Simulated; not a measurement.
Method: DFT PBE, scalar-relativistic, plane waves, PAW. All cells share a 420 eV cutoff and Γ-centred k meshes spaced at most about 0.3 Å⁻¹ (about 0.25 or finer for metals, 2π included). No spin polarisation.

Each guess is relaxed in cell and atoms at zero pressure, on a coarse mesh first where it starts far from rest and then on a converged one. The steps can't lower the symmetry of the start, but it can rise. Energies are static (0 K, no zero-point motion).

Two unrelaxed guesses for Ta4Rh:

A.

```
CELL_PARAMETERS angstrom
2.95932 0.00000 0.00000
-1.47966 2.56285 0.00000
0.00000 0.00000 9.51564
ATOMIC_POSITIONS crystal
Ta 0.33333 0.66667 0.86586
Ta 0.33333 0.66667 0.37680
Ta 0.66667 0.33333 0.13414
Ta 0.66667 0.33333 0.62320
Rh 0.00000 0.00000 0.00000
```

B.

```
CELL_PARAMETERS angstrom
4.34234 0.00000 0.00000
0.00000 4.34234 0.00000
0.00000 0.00000 4.34234
ATOMIC_POSITIONS crystal
Ta 0.00000 0.00000 0.00000
Ta 0.50000 0.50000 0.00000
Ta 0.50000 0.00000 0.50000
Ta 0.00000 0.50000 0.50000
Rh 0.50000 0.50000 0.50000
```

Problem. Which guess leads to the lower structure, and by how much?

Solution. A ends lower, by 1.17 eV/atom. A: P-3m1 at 14.4 Å³/atom → P-3m1 at 17.7 Å³/atom; B: Pm-3m at 16.4 Å³/atom → Pm-3m at 21.5 Å³/atom. Counting all near atoms (those within 1.25 times the shortest distance at each site; a plus sign parts nearer from farther groups; a slash parts the counts of unlike sites), the end of A has Ta 12, Rh 12 and the end of B has Ta 2/12+8, Rh 6. End of A. Conventional cell: a = 2.925 Å, c = 11.943 Å. Ta on its first site has 3 Rh at 2.77 Å and 9 Ta at 2.93–3.02 Å; Ta on its second site is surrounded by 12 Ta at 2.93–3.04 Å; Rh is surrounded by 6 Ta at 2.77 Å and 6 Rh at 2.93 Å. End of B. Conventional cell: a = 4.755 Å. Ta on a site of symmetry m-3m is surrounded by 12 Ta at 3.36 Å; around Ta on a site of symmetry 4/mmm lie 2 Rh at 2.38 Å and 12 Ta at 3.36 Å; Rh has 6 Ta at 2.38 Å.

Ends held by symmetry can be saddle points. Even the lowest of the cells shown lies +0.04 eV/atom against the elements. These runs have no spin–orbit coupling, which can matter for Ta. Some candidate types were left out of the draw beforehand, so a known form may be missing.
